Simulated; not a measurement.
# Relaxing ruthenium (A15)

All numbers below come from DFT, PBEsol, plane waves (420 eV) with PAW, scalar-relativistic. The PAW files were generated under PBE, with cores re-solved for the functional.

k-point mesh 6×6×6, Fermi-Dirac smearing 0.1 eV, no spin polarisation. Cell and atoms relax.

Starting structure:

```yaml
crystal:
  lattice:
    - [4.76864, 0.00000, 0.00000]
    - [0.00000, 4.76864, 0.00000]
    - [0.00000, 0.00000, 4.76864]
  atoms:
    - { symbol: Ru, position: [0.00000, 0.00000, 0.00000] }
    - { symbol: Ru, position: [0.50000, 0.50000, 0.50000] }
    - { symbol: Ru, position: [0.25000, 0.00000, 0.50000] }
    - { symbol: Ru, position: [0.75000, 0.00000, 0.50000] }
    - { symbol: Ru, position: [0.50000, 0.25000, 0.00000] }
    - { symbol: Ru, position: [0.50000, 0.75000, 0.00000] }
    - { symbol: Ru, position: [0.00000, 0.50000, 0.25000] }
    - { symbol: Ru, position: [0.00000, 0.50000, 0.75000] }
```

What cell does the relaxation end in?

Pm-3n with a = 4.791 Å; 13.75 Å³ per atom against 13.55 at the start (1.4 %).

How much energy does the relaxation gain?

2.8 meV per atom.

Time and hardware: the PBEsol relaxation behind this (8 atoms in its input) took 9.8 s of wall time on 4 threads of Arm Neoverse V1, with a peak memory of 0.54 GiB. Launch command: `dft run input.yaml --threads 4 --pin off --max-ram 8192MiB --backend cpu --events-out ev --progress --plain --runs-dir out`. The host was shared, and the program was a development build.
